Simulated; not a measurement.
Computed with DFT PBE, scalar-relativistic, plane waves, PAW. Settings: cutoff 420 eV, Γ-centred meshes spaced at most about 0.3 Å⁻¹, and about 0.25 Å⁻¹ or finer for metals (2π included), Gaussian smearing. No spin polarisation in the final relaxations.

All energies are static (0 K, no zero-point motion).

Compare these two cells of LaF, each relaxed at this level.

1.

```xyz
4
Lattice="4.0354 0.0000 0.0000 -2.0177 3.4948 0.0000 0.0000 0.0000 5.7400" Properties=species:S:1:pos:R:3 pbc="T T T"
La    0.0000    2.3298    1.4350
La    2.0177    1.1649    4.3050
F     0.0000    0.0000    2.8700
F     0.0000    0.0000    0.0000
```

2.

```xyz
2
Lattice="0.0000 2.9476 2.9476 2.9476 0.0000 2.9476 2.9476 2.9476 0.0000" Properties=species:S:1:pos:R:3 pbc="T T T"
La    2.9476    2.9476    2.9476
F     4.4215    4.4215    4.4215
```

Problem. Which is lower in energy, and by how much?

Solution. Cell 1 is lower, by 34 meV/atom. Cell 1 has the anti-nickel arsenide type, space group P6_3/mmc (No. 194), 20.2 Å³/atom and no gap on its mesh; cell 2 has the zinc blende type, space group F-43m (No. 216), 25.6 Å³/atom and no gap. Counting F atoms around La (those within 1.25 times the shortest such distance or 1.15 times the sum of covalent radii), cell 1 has La 6 and cell 2 has La 4. The denser one is the lower, and pressure would at first widen the difference. In cell 1, La has 6 F at 2.74 Å; around F lie 6 La at 2.74 Å and 2 F at 2.87 Å. In cell 2, La has 4 F at 2.55 Å; F is surrounded by 4 La at 2.55 Å. Both come from invented guesses.

A magnetic state wasn't ruled out in cells without spin, among them F-43m. With atoms moved at random, P6_3/mmc came back. Other cells relaxed within their symmetry can be saddle points.

Time and hardware: of two of the runs behind this (PBE cell relaxation; inputs of 2 to 4 atoms), the shorter took 39 s of wall time and the longer 60 s, on one thread of Intel Xeon 6975P-C (Granite Rapids). Launch command: `dft run input.yaml --threads 1 --pin off --max-ram 2560MiB --backend cpu --events-out ev --progress --plain --runs-dir out`. The hosts were shared with other jobs. The program was a development build.
